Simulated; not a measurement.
A decomposition energy, worked out: Ga4SbAs3

Computed with DFT PBE, scalar-relativistic, plane waves, PAW. Settings: cutoff 420 eV, Γ-centred meshes spaced at most about 0.3 Å⁻¹, and about 0.25 Å⁻¹ or finer for metals (2π included), Gaussian smearing. No spin polarisation.

The zero of energy is the elements' standard structures at the same level; no fitted shifts are applied.

All energies are static (0 K, no zero-point motion). The k mesh leaves some 4 meV/atom of noise in the energy of each metallic cell. These runs have no spin–orbit coupling, which can matter for Sb. The reference form of As is held partly by dispersion forces, which this level lacks.

A trial structure of Ga4SbAs3 (reached from: Sb and As ordered on zinc blende sites; relaxed: space group P-43m (No. 215), a = 5.868 Å) has a formation energy of -0.281 eV/atom. At its composition the lowest mixture among the elements and 8 reference phases computed alike (others may be missing) consists of these:

```
       phase  source  ΔE_f (eV/atom)
GaAs (F-43m)     COD          -0.352
GaSb (F-43m)     COD          -0.166
```

Question: Write the balanced decomposition and find its energy per atom, per formula unit and per mole of formula units.

Answer: Balancing Ga, Sb and As gives Ga4SbAs3 → 3 GaAs + GaSb. The left side holds 8 atoms, and the products take 6/8 (GaAs) and 2/8 (GaSb) of them. The mixture therefore lies at 6/8 × (-0.352) + 2/8 × (-0.166) = -0.306 eV/atom. The reaction energy is -0.306 − (-0.281) = -0.025 eV/atom. Times 8 atoms that is -0.200 eV per Ga4SbAs3, and times 96.485 it is -19 kJ per mole of Ga4SbAs3. Decomposition is downhill, so the trial structure is unstable against this mixture. A margin this small is within the errors of the functional.
